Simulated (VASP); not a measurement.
# CaS in VASP: one cell, several levels of theory, part 3 of 3

VASP 6.6.1, plane waves, PAW. The steps go on from the part before.

**6. GW on PBE orbitals, 137 empty bands**

The run has three stages in one folder: ground state, empty bands by exact diagonalisation, then GW.

Input file INCAR (stage 1):

```
ENCUT = 400.000000
SIGMA = 0.010000
EDIFF = 1.00e-07
GGA = PE
PREC = Accurate
ISMEAR = 0
NELM = 120
LASPH = .TRUE.
LCHARG = .FALSE.
LWAVE = .TRUE.
LREAL = .FALSE.
```

Input file INCAR (stage 2):

```
ENCUT = 400.000000
SIGMA = 0.010000
EDIFF = 1.00e-07
ALGO = Exact
GGA = PE
PREC = Accurate
ISMEAR = 0
ISTART = 1
NBANDS = 145
NELM = 1
LASPH = .TRUE.
LCHARG = .FALSE.
LOPTICS = .TRUE.
LWAVE = .TRUE.
LREAL = .FALSE.
```

Input file INCAR (stage 3):

```
ENCUT = 400.000000
ENCUTGW = 120.000000
SIGMA = 0.010000
EDIFF = 1.00e-07
ALGO = EVGW0
GGA = PE
PREC = Accurate
PRECFOCK = Fast
ISMEAR = 0
ISTART = 1
NBANDS = 145
NELM = 120
NOMEGA = 64
NBANDSGW = 16
LASPH = .TRUE.
LCHARG = .FALSE.
LWAVE = .FALSE.
LREAL = .FALSE.
NELMGW = 3
ENCUTGWSOFT = 120
```

Input file KPOINTS:

```
KPOINTS created by Atomic Simulation Environment
0
Gamma
4 4 4
0 0 0
```

Input file POSCAR:

```
Ca S
 1.0000000000000000
     0.0000000000000000    2.8479451032394798    2.8479451032394798
     2.8479451032394798    0.0000000000000000    2.8479451032394798
     2.8479451032394798    2.8479451032394798    0.0000000000000000
 Ca  S
   1   1
Cartesian
  0.0000000000000000 -0.0000000000000000 -0.0000000000000000
  2.8479451032394798  2.8479451032394798  2.8479451032394798
```

Potentials: the GW set of PAW datasets, 16 valence electrons in the neutral cell.

The files below are those of the last stage.

OUTCAR, selected sections:

```text
k-points           NKPTS =      8   k-points in BZ     NKDIM =     64   number of bands    NBANDS=    145

   NELECT =      16.0000    total number of electrons

   dimension x,y,z NGX =    28 NGY =   28 NGZ =   28
   dimension x,y,z NGXF=    56 NGYF=   56 NGZF=   56

  energy-cutoff  :      400.00
  volume of cell :       46.20
      direct lattice vectors                 reciprocal lattice vectors
     0.000000000  2.847945103  2.847945103    -0.175565182  0.175565182  0.175565182
     2.847945103  0.000000000  2.847945103     0.175565182 -0.175565182  0.175565182
     2.847945103  2.847945103  0.000000000     0.175565182  0.175565182 -0.175565182

 k-points in reciprocal lattice and weights: KPOINTS created by Atomic Simulation Env
   0.00000000  0.00000000  0.00000000       0.016
   0.25000000  0.00000000  0.00000000       0.125
   0.50000000  0.00000000  0.00000000       0.062
   0.25000000  0.25000000  0.00000000       0.094
   0.50000000  0.25000000  0.00000000       0.375
  -0.25000000  0.25000000  0.00000000       0.188
   0.50000000  0.50000000  0.00000000       0.047
  -0.25000000  0.50000000  0.25000000       0.094

 QP shifts <psi_nk| G(iteration)W_0 |psi_nk>: iteration 1
 for sc-GW calculations column KS-energies equals QP-energies in previous step
 and V_xc(KS)=  KS-energies - (<T + V_ion + V_H > + <T+V_H+V_ion>^1  + <V_x>^1)

 k-point   1 :       0.0000    0.0000    0.0000
  band No.  KS-energies  QP-energies   sigma(KS)   V_xc(KS)     V^pw_x(r,r')   Z            occupation Imag(sigma)

      1     -35.1197     -36.3512     -22.8028     -20.7213     -34.4397       0.5917       2.0000       0.8793
      2     -16.0909     -18.0019     -22.6132     -19.9624     -27.8891       0.7209       2.0000       0.3128
      3     -16.0909     -18.0019     -22.6132     -19.9624     -27.8891       0.7209       2.0000       0.3128
      4     -16.0909     -18.0019     -22.6132     -19.9624     -27.8891       0.7209       2.0000       0.3128
      5      -7.2082      -8.0407     -14.3622     -13.1182     -21.0611       0.6693       2.0000       1.3192
      6       4.1106       3.1834     -14.3856     -13.1660     -16.1549       0.7602       2.0000       0.1194
      7       4.1106       3.1834     -14.3856     -13.1660     -16.1549       0.7602       2.0000       0.1194
      8       4.1106       3.1834     -14.3856     -13.1660     -16.1549       0.7602       2.0000       0.1194
      9       8.2601       8.6395      -8.8654      -9.3437      -4.8942       0.7932       0.0000      -0.1347
     10       8.2663       9.6053     -10.2597     -11.9918      -5.8721       0.7730       0.0000      -0.1616
     11       8.2663       9.6053     -10.2597     -11.9918      -5.8721       0.7730       0.0000      -0.1616
     12       8.2663       9.6053     -10.2597     -11.9918      -5.8721       0.7730       0.0000      -0.1616
     13       8.8541      10.4941     -11.5628     -13.6833      -7.2840       0.7734       0.0000      -0.1518
     14       8.8541      10.4941     -11.5628     -13.6833      -7.2840       0.7734       0.0000      -0.1518
     15      14.9653      14.9596      -6.3955      -6.3884      -1.5293       0.8056       0.0000      -0.5232
     16      17.1173      18.9604     -12.1749     -14.6170      -6.2558       0.7547       0.0000      -0.7527

[... the tables of k-points 2 to 8 left out ...]

 QP shifts <psi_nk| G(iteration)W_0 |psi_nk>: iteration 2

 k-point   1 :       0.0000    0.0000    0.0000
  band No. old QP-enery  QP-energies   sigma(KS)   T+V_ion+V_H  V^pw_x(r,r')   Z            occupation Imag(sigma)

      1     -36.3512     -36.9624     -22.9572     -14.3984     -34.4397       0.6085       2.0000       0.8614
      2     -18.0019     -18.4792     -22.5376       3.8715     -27.8891       0.7187       2.0000       0.3143
      3     -18.0019     -18.4792     -22.5376       3.8715     -27.8891       0.7187       2.0000       0.3143
      4     -18.0019     -18.4792     -22.5376       3.8715     -27.8891       0.7187       2.0000       0.3143
      5      -8.0407      -8.3119     -14.3523       5.9100     -21.0611       0.6754       2.0000       1.3033
      6       3.1834       3.0251     -14.3005      17.2766     -16.1549       0.7636       2.0000       0.1230
      7       3.1834       3.0251     -14.3005      17.2766     -16.1549       0.7636       2.0000       0.1230
      8       3.1834       3.0251     -14.3005      17.2766     -16.1549       0.7636       2.0000       0.1230
      9       8.6395       8.7402      -8.8382      17.6038      -4.8942       0.7983       0.0000      -0.1296
     10       9.6053       9.8523     -10.3338      20.2581      -5.8721       0.7741       0.0000      -0.1646
     11       9.6053       9.8523     -10.3338      20.2581      -5.8721       0.7741       0.0000      -0.1646
     12       9.6053       9.8523     -10.3338      20.2581      -5.8721       0.7741       0.0000      -0.1646
     13      10.4941      10.7791     -11.6758      22.5375      -7.2840       0.7753       0.0000      -0.1586
     14      10.4941      10.7791     -11.6758      22.5375      -7.2840       0.7753       0.0000      -0.1586
     15      14.9596      15.0265      -6.3102      21.3537      -1.5293       0.7978       0.0000      -0.4108
     16      18.9604      19.1732     -12.4872      31.7344      -6.2558       0.7421       0.0000      -0.8793

[... the tables of k-points 2 to 8 left out ...]

 QP shifts <psi_nk| G(iteration)W_0 |psi_nk>: iteration 3

 k-point   1 :       0.0000    0.0000    0.0000
  band No. old QP-enery  QP-energies   sigma(KS)   T+V_ion+V_H  V^pw_x(r,r')   Z            occupation Imag(sigma)

      1     -36.9624     -37.1774     -22.9183     -14.3984     -34.4397       0.6069       2.0000       0.8735
      2     -18.4792     -18.6086     -22.5300       3.8715     -27.8891       0.7222       2.0000       0.3149
      3     -18.4792     -18.6086     -22.5300       3.8715     -27.8891       0.7222       2.0000       0.3149
      4     -18.4792     -18.6086     -22.5300       3.8715     -27.8891       0.7222       2.0000       0.3149
      5      -8.3119      -8.3830     -14.3276       5.9100     -21.0611       0.6732       2.0000       1.3144
      6       3.0251       2.9963     -14.2892      17.2766     -16.1549       0.7642       2.0000       0.1236
      7       3.0251       2.9963     -14.2892      17.2766     -16.1549       0.7642       2.0000       0.1236
      8       3.0251       2.9963     -14.2892      17.2766     -16.1549       0.7642       2.0000       0.1236
      9       8.7402       8.7615      -8.8369      17.6038      -4.8942       0.7995       0.0000      -0.1291
     10       9.8523       9.8969     -10.3481      20.2581      -5.8721       0.7732       0.0000      -0.1645
     11       9.8523       9.8969     -10.3481      20.2581      -5.8721       0.7732       0.0000      -0.1645
     12       9.8523       9.8969     -10.3481      20.2581      -5.8721       0.7732       0.0000      -0.1645
     13      10.7791      10.8296     -11.6933      22.5375      -7.2840       0.7757       0.0000      -0.1554
     14      10.7791      10.8296     -11.6933      22.5375      -7.2840       0.7757       0.0000      -0.1554
     15      15.0265      15.0459      -6.3028      21.3537      -1.5293       0.7939       0.0000      -0.3982
     16      19.1732      19.2064     -12.5165      31.7344      -6.2558       0.7432       0.0000      -0.8767

[... the tables of k-points 2 to 8 left out ...]
```

On the 4×4×4 mesh the gap opens from 2.36 eV (PBE) to 4.13 eV (G0W0), by +1.77 eV. Updating the energies in G gives, step by step, 4.13, 4.45, 4.50 eV.

**7. GW on PBE orbitals, 342 empty bands**

The run has three stages in one folder: ground state, empty bands by exact diagonalisation, then GW.

INCAR (stage 1) is that of step 6.

INCAR (stage 2): that of step 6 with these lines changed.

```diff
@@ -8,3 +8,3 @@
 ISTART = 1
-NBANDS = 145
+NBANDS = 350
 NELM = 1
```

Input file INCAR (stage 3):

```
ENCUT = 400.000000
ENCUTGW = 220.000000
SIGMA = 0.010000
EDIFF = 1.00e-07
ALGO = EVGW0
GGA = PE
PREC = Accurate
PRECFOCK = Fast
ISMEAR = 0
ISTART = 1
NBANDS = 350
NELM = 120
NOMEGA = 64
NBANDSGW = 16
LASPH = .TRUE.
LCHARG = .FALSE.
LWAVE = .FALSE.
LREAL = .FALSE.
NELMGW = 1
ENCUTGWSOFT = 220
```

KPOINTS is that of step 6.

POSCAR is that of step 6.

The files below are those of the last stage.

From OUTCAR:

```text
k-points           NKPTS =      8   k-points in BZ     NKDIM =     64   number of bands    NBANDS=    350

   NELECT =      16.0000    total number of electrons

   dimension x,y,z NGX =    28 NGY =   28 NGZ =   28
   dimension x,y,z NGXF=    56 NGYF=   56 NGZF=   56

  energy-cutoff  :      400.00
  volume of cell :       46.20
      direct lattice vectors                 reciprocal lattice vectors
     0.000000000  2.847945103  2.847945103    -0.175565182  0.175565182  0.175565182
     2.847945103  0.000000000  2.847945103     0.175565182 -0.175565182  0.175565182
     2.847945103  2.847945103  0.000000000     0.175565182  0.175565182 -0.175565182

 k-points in reciprocal lattice and weights: KPOINTS created by Atomic Simulation Env
   0.00000000  0.00000000  0.00000000       0.016
   0.25000000  0.00000000  0.00000000       0.125
   0.50000000  0.00000000  0.00000000       0.062
   0.25000000  0.25000000  0.00000000       0.094
   0.50000000  0.25000000  0.00000000       0.375
  -0.25000000  0.25000000  0.00000000       0.188
   0.50000000  0.50000000  0.00000000       0.047
  -0.25000000  0.50000000  0.25000000       0.094

 QP shifts <psi_nk| G(iteration)W_0 |psi_nk>: iteration 1
 for sc-GW calculations column KS-energies equals QP-energies in previous step
 and V_xc(KS)=  KS-energies - (<T + V_ion + V_H > + <T+V_H+V_ion>^1  + <V_x>^1)

 k-point   1 :       0.0000    0.0000    0.0000
  band No.  KS-energies  QP-energies   sigma(KS)   V_xc(KS)     V^pw_x(r,r')   Z            occupation Imag(sigma)

      1     -35.1197     -36.4350     -22.9585     -20.7213     -34.4397       0.5879       2.0000       0.8907
      2     -16.0909     -18.1931     -22.8912     -19.9624     -27.8891       0.7178       2.0000       0.3059
      3     -16.0909     -18.1931     -22.8912     -19.9624     -27.8891       0.7178       2.0000       0.3059
      4     -16.0909     -18.1931     -22.8912     -19.9624     -27.8891       0.7178       2.0000       0.3059
      5      -7.2082      -8.2255     -14.6395     -13.1182     -21.0611       0.6687       2.0000       1.3059
      6       4.1106       2.9689     -14.6701     -13.1660     -16.1549       0.7590       2.0000       0.1112
      7       4.1106       2.9689     -14.6701     -13.1660     -16.1549       0.7590       2.0000       0.1112
      8       4.1106       2.9689     -14.6701     -13.1660     -16.1549       0.7590       2.0000       0.1112
      9       8.2601       8.5233      -9.0116      -9.3437      -4.8942       0.7924       0.0000      -0.1369
     10       8.2663       9.5052     -10.3871     -11.9918      -5.8721       0.7720       0.0000      -0.1661
     11       8.2663       9.5052     -10.3871     -11.9918      -5.8721       0.7720       0.0000      -0.1661
     12       8.2663       9.5052     -10.3871     -11.9918      -5.8721       0.7720       0.0000      -0.1661
     13       8.8541      10.3598     -11.7327     -13.6833      -7.2840       0.7719       0.0000      -0.1575
     14       8.8541      10.3598     -11.7327     -13.6833      -7.2840       0.7719       0.0000      -0.1575
     15      14.9653      14.9284      -6.4342      -6.3884      -1.5293       0.8057       0.0000      -0.5245
     16      17.1173      18.7665     -12.4229     -14.6170      -6.2556       0.7516       0.0000      -0.7436

[... the tables of k-points 2 to 8 left out ...]
```

On the 4×4×4 mesh the gap opens from 2.36 eV (PBE) to 4.27 eV (G0W0), by +1.91 eV.

**8. Results**

The summary covers parts 1 to 3.

```
 level  gap (eV)  pressure (GPa)
   PBE      2.36            0.64
r2SCAN      2.80            0.28
   LDA      2.14           -3.91
PBEsol      2.23           -1.74
```

| empty bands | screening cutoff (eV) | mesh | PBE gap (eV) | G0W0 gap (eV) | last GW0 step (eV) |
| --- | --- | --- | --- | --- | --- |
| 137 | 120 | 4×4×4 | 2.36 | 4.13 | 4.50 |
| 342 | 220 | 4×4×4 | 2.36 | 4.27 | – |

**Reading.** The gap spans 2.14 eV (LDA) to 2.80 eV (r2SCAN). At this one volume the pressure spans -3.9 GPa (LDA) to 0.6 GPa (PBE): PBE wants the largest cell and LDA the smallest. G0W0 widens the PBE gap on the mesh by 1.91 eV, so PBE holds 55 % of it. From 137 to 342 empty bands, with the screening cutoff going from 120 to 220 eV, it moves by +0.14 eV. No extrapolation in bands, cutoff or mesh was made for G0W0.
